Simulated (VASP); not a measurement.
Crystal: BeCdO2.

```
CELL_PARAMETERS angstrom
5.04006 0.02246 -0.01744
-2.50058 4.30507 0.02836
-0.01966 0.02557 5.67772
ATOMIC_POSITIONS crystal
Be 0.44216 0.01456 0.83474
Be 0.58172 0.57780 0.47116
Be 0.99706 0.41255 0.14575
Cd 0.64536 0.61108 0.97827
Cd 0.36106 0.99270 0.30110
Cd 0.07707 0.35592 0.68422
O 0.43003 0.28691 0.68414
O 0.13692 0.68851 0.97003
O 0.83591 0.53488 0.37863
O 0.58890 0.86049 0.64061
O 0.27895 0.41591 0.27791
O 0.73480 0.15929 0.05550
```

The cell was built by a generator and needn't be a form met in nature.

```yaml
Program: VASP 6.6.1
Task: relaxation of cell and atoms
Functional: PBE
Potentials_or_basis: VASP PAW PBE potentials, release 64 (Be, Cd, O)
Cutoff: 520 eV
k_mesh: 4 × 4 × 3
Occupations: gaussian, width 0.05 eV
Spin: no spin polarisation
```

At the start: pressure 14.2 GPa; volume 10.29 Å³/atom.

Q: How do energy, volume and symmetry change on relaxing?

A: Over 18 steps the energy falls by 214.3 meV/atom and the volume is 10.66 Å³/atom (+3.5 %); space group P3_121 (No. 152, to 0.05 Å).

Step by step:
```csv
step,energy change (eV),largest force (eV/Å),pressure (GPa),volume (Å³)
1,0.0000,6.1117,14.21,123.51
2,-1.3379,2.2680,-9.41,140.53
3,-1.8395,1.3346,-3.43,133.13
4,-2.3076,0.7313,-1.94,130.45
5,-2.4179,0.6283,0.02,128.41
6,-2.5117,0.3686,0.29,127.87
7,-2.5216,0.3081,0.51,127.64
8,-2.5504,0.1873,-0.24,128.21
9,-2.5527,0.2584,-0.55,128.43
10,-2.5646,0.1179,0.17,127.85
11,-2.5652,0.1104,0.29,127.70
12,-2.5694,0.0622,-0.09,128.01
13,-2.5696,0.0670,-0.14,128.09
14,-2.5708,0.0393,0.02,127.93
15,-2.5708,0.0501,0.09,127.89
16,-2.5715,0.0344,-0.02,127.95
17,-2.5715,0.0411,-0.07,127.97
18,-2.5719,0.0230,0.06,127.87
```

Final structure:
```
CELL_PARAMETERS angstrom
5.07802 -0.00179 -0.00158
-2.53995 4.40033 -0.00038
-0.00117 -0.00156 5.72373
ATOMIC_POSITIONS crystal
Be 0.44303 0.99246 0.82751
Be 0.57446 0.55736 0.49275
Be 0.00959 0.42818 0.16056
Cd 0.67439 0.65817 0.99177
Cd 0.34456 0.99297 0.32770
Cd 0.00873 0.32722 0.66065
O 0.42841 0.28023 0.70741
O 0.13926 0.70282 0.94504
O 0.87945 0.57148 0.37717
O 0.58824 0.86016 0.61257
O 0.30131 0.41512 0.27595
O 0.71854 0.12443 0.04300
```

Time and hardware: the PBE cell relaxation behind this (12 atoms in its input) needed 14 min on one MPI rank of Intel Xeon Platinum 8259CL (Skylake/Cascade Lake). Command: `mpirun -np 1 vasp_std > vasp.out`. The host was shared, so the time is rough.
